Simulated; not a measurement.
**Structure optimisation: cadmium, omega (AlB2-type)**

Method: DFT, LDA (PW92), plane waves (420 eV) with PAW, scalar-relativistic. The PAW files were generated under PBE, with cores re-solved for the functional.

k-point mesh 7×7×10, Fermi-Dirac smearing 0.1 eV, no spin polarisation. Cell and atoms relax.

Starting structure:

```cif
data_structure
_symmetry_space_group_name_H-M 'P 1'
_symmetry_Int_Tables_number 1
_cell_length_a 4.9594
_cell_length_b 4.9594
_cell_length_c 3.0401
_cell_angle_alpha 90.000
_cell_angle_beta 90.000
_cell_angle_gamma 120.000
_cell_volume 64.76
loop_
_atom_site_label
_atom_site_type_symbol
_atom_site_fract_x
_atom_site_fract_y
_atom_site_fract_z
_atom_site_occupancy
Cd1 Cd 0.00000 0.00000 0.00000 1
Cd2 Cd 0.33333 0.66667 0.50000 1
Cd3 Cd 0.66667 0.33333 0.50000 1
```

Question: What cell does the relaxation end in?

Answer: P6/mmm with a = 4.926 Å, c = 2.931 Å (c/a = 0.595); 20.53 Å³ per atom against 21.59 at the start (-4.9 %).

Question: How much energy does the relaxation gain?

Answer: 10.5 meV per atom.

Time and hardware: the run behind this (3 atoms in its input) took 13 s of wall time on 2 threads (processor not recorded). The program was a development build.
